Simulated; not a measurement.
## Tl, bcc: geometry optimisation

Computed with DFT, revPBE, plane waves (420 eV) with PAW, scalar-relativistic. The PAW files were generated under PBE, with cores re-solved for the functional.

k-point mesh 12×12×12, Fermi-Dirac smearing 0.1 eV, no spin polarisation. Cell and atoms relax.

Starting structure:

```yaml
crystal:
  lattice:
    - [-1.9137783729, 1.9137783729, 1.9137783729]
    - [1.9137783729, -1.9137783729, 1.9137783729]
    - [1.9137783729, 1.9137783729, -1.9137783729]
  atoms:
    - { symbol: Tl, position: [0.0, 0.0, 0.0] }
hamiltonian:
  xc: revpbe
  pseudopotentials:
    kind: paw
    paw:
      Tl: "pseudopotentials/Tl.paw"
basis:
  ecutwfc: 420
  fft_grid_basis: typed
kpoints:
  mp_grid: { grid: [12, 12, 12], shift: [0, 0, 0] }
magnetization:
  spin_polarized: false
scf:
  occupations: { method: fermi_dirac, width: 0.1 }
relax:
  max_steps: 60
  f_tol: 0.01
  cell: {}
```

Problem. The pressure at the start is 5.5 GPa. By how much does the volume change?

Solution. From 28.04 to 33.07 Å³ per atom, 18.0 %. The final cell has a = 4.044 Å.

Problem. How much energy does the relaxation gain?

Solution. 72.6 meV per atom.

Timing: the revPBE relaxation behind this took 3.7 s of wall time on 2 threads (processor not recorded). The program was a development build.
